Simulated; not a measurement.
Level of theory: DFT PBE, scalar-relativistic, plane waves, PAW. Settings: cutoff 420 eV, Γ-centred meshes spaced at most about 0.3 Å⁻¹, and about 0.25 Å⁻¹ or finer for metals (2π included), Gaussian smearing. No spin polarisation.

These are static total energies at zero pressure.

Two forms of Sc2TiN3 were relaxed alike.

A.

```xyz
6
Lattice="-1.5641 1.5641 6.5999 1.5641 -1.5641 6.5999 1.5641 1.5641 -6.5999" Properties=species:S:1:pos:R:3 pbc="T T T"
Sc    0.0000    0.0000    8.7732
Sc    0.0000    0.0000    4.4266
Ti    0.0000    0.0000    0.0000
N     0.0000    0.0000    6.5999
N     0.0000    0.0000   11.0725
N     0.0000    0.0000    2.1273
```

B.

```xyz
12
Lattice="2.6980 -4.6722 0.0000 2.6980 4.6722 0.0000 -1.7974 0.0000 5.1016" Properties=species:S:1:pos:R:3 pbc="T T T"
Sc   -0.8987    0.0000    2.5508
Sc    1.7993    1.5560    2.5508
Sc    1.7993   -1.5560    2.5508
Sc    2.6980    0.0000    0.0000
Ti    2.6980   -3.1179    0.0000
Ti    2.6980    3.1179    0.0000
N    -0.0215   -1.5935    3.8771
N     3.6200   -1.5935    1.2245
N     3.6200    1.5935    1.2245
N    -0.0215    1.5935    3.8771
N     2.7418    0.0000    3.8811
N     0.8567    0.0000    1.2206
```

Question: Which form is favoured at zero pressure, and by what margin per atom?

Answer: B is lower, by 17 meV/atom. A has Sc and Ti ordered on rock salt sites, space group I4/mmm (No. 139), 10.8 Å³/atom and no gap on its mesh; B has Sc and Ti ordered on rock salt sites, space group C2/m (No. 12), 10.7 Å³/atom and no gap. In A, around Sc lie 6 N at 2.17–2.30 Å and 4 Ti at 3.10 Å; Ti is surrounded by 6 N at 2.13–2.21 Å and 8 Sc at 3.10 Å; N on a site of symmetry 4/mmm is surrounded by 2 Sc at 2.17 Å and 4 Ti at 2.21 Å; 1 more site not described. In B, around Sc on a site of symmetry 2/m lie 6 N at 2.20–2.25 Å, 8 Sc at 3.11–3.12 Å and 4 Ti at 3.12 Å; Ti has 6 N at 2.15–2.16 Å, 3 Ti at 3.11–3.12 Å and 9 Sc at 3.11–3.12 Å; N on a site of symmetry 1 is surrounded by 2 Ti at 2.16 Å and 4 Sc at 2.20–2.25 Å; 3 more sites not described. Both come from invented guesses.

The k mesh leaves some 4 meV/atom of noise in the energy of each metallic cell. A magnetic state wasn't ruled out in cells without spin, among them I4/mmm. Cells relaxed within their symmetry can be saddle points.
